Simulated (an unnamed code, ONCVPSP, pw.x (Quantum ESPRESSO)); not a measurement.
# samarium (Sm): does the ONCV potential hold in the solid?

| Property | Result |
| --- | --- |
| Element | samarium |
| Generator | ONCVPSP 4.0.1 |
| Type | optimised norm-conserving Vanderbilt (ONCV) |
| Functional | PBEsol |
| Relativity | scalar-relativistic |
| Frozen core | [Kr] 4d10 |
| Valence charge | 16 |
| Reference configuration | 4f6 5s2 5p6 6s0.5 (charge +1.5) |
| Partial waves | 5s+6s: rc 2.30 bohr, ncon 4, nbas 8, qcut 4.5 1/bohr, 2 projectors; 5p: rc 2.70 bohr, ncon 5, nbas 8, qcut 5.5 1/bohr, 2 projectors, debl 1.2 Ha; d scattering state at 0.35 Ha: rc 2.50 bohr, ncon 3, nbas 7, qcut 3.7 1/bohr, 1 projector; 4f: rc 1.60 bohr, ncon 4, nbas 9, qcut 10.8 1/bohr, 2 projectors, debl 1 Ha |
| Local potential | polynomial inside 1.55 bohr (lpopt 5, dvloc0 2 Ha) |
| Core correction | Teter function fitted to the true core (icmod 2), fcfact 0.75 |

In the p channel the program set the typed energies aside and used -1.208, 0.250 Ha. In the d channel the program set the typed energies aside and used 0.050 Ha.

Crystal test: sc Sm in pw.x 7.5, no spin, 13³ k-points, Fermi–Dirac smearing 0.01 Ry, cutoffs 125/500 Ry. The reference is all-electron LAPW (unnamed code) with the same functional, mesh and smearing; V0 and B0 come from Birch–Murnaghan fits to the pressures at five volumes. Errors are pseudo minus all-electron; Δ is the rms difference of the E(V) curves that follow from these fits, minima aligned, over ±6 % about the mean V0. Mesh and smearing are coarse, so the numbers serve the comparison and aren't converged zero-temperature values; the lattice is a test structure that the element need not adopt. Spin polarisation and strong correlation are left out, which matters for this element.

All-electron: a0 = 2.534 Å (V0 = 16.26 Å³/atom), B0 = 121.4 GPa.

**Question.** How far does the potential miss the all-electron equation of state?

**Answer.** mean pressure error (GPa): +0.94; a0 (Å): 2.540; a0 error (%): +0.27; B0 error (%): -5.1; Δ (meV/atom): 3.3. The largest radius (2.70 bohr) exceeds half the bond length (2.40 bohr), so the spheres overlap, which is one possible source of error among others. Atomic configuration tests: tests left out (the all-electron energies of this program are off by 10 to 40 meV for near-neutral 4f atoms).

```json
{"V (Å³/atom)": "15.514", "P all-electron (GPa)": "6.65", "P pseudo (GPa)": "7.56"}
{"V (Å³/atom)": "15.922", "P all-electron (GPa)": "2.75", "P pseudo (GPa)": "3.75"}
{"V (Å³/atom)": "16.330", "P all-electron (GPa)": "-0.49", "P pseudo (GPa)": "0.42"}
{"V (Å³/atom)": "16.738", "P all-electron (GPa)": "-3.20", "P pseudo (GPa)": "-2.27"}
{"V (Å³/atom)": "17.146", "P all-electron (GPa)": "-5.41", "P pseudo (GPa)": "-4.45"}
```

**Question.** At the middle volume, how do free energy and pressure move when the wave cutoff is lowered (ecutrho kept at four times it)?

**Answer.**

```json
{"cutoff (Ry)": "56", "shift of F (meV/atom)": "+39457.6", "shift of P (GPa)": "-930.46"}
{"cutoff (Ry)": "75", "shift of F (meV/atom)": "+7320.3", "shift of P (GPa)": "-429.51"}
{"cutoff (Ry)": "100", "shift of F (meV/atom)": "+116.0", "shift of P (GPa)": "-17.48"}
```

The run at the middle volume (84 k-points, 13 iterations) took about 28 s on one core of a shared host (Intel(R) Xeon(R) 6975P-C, 192 threads, 378 GiB, load 213).
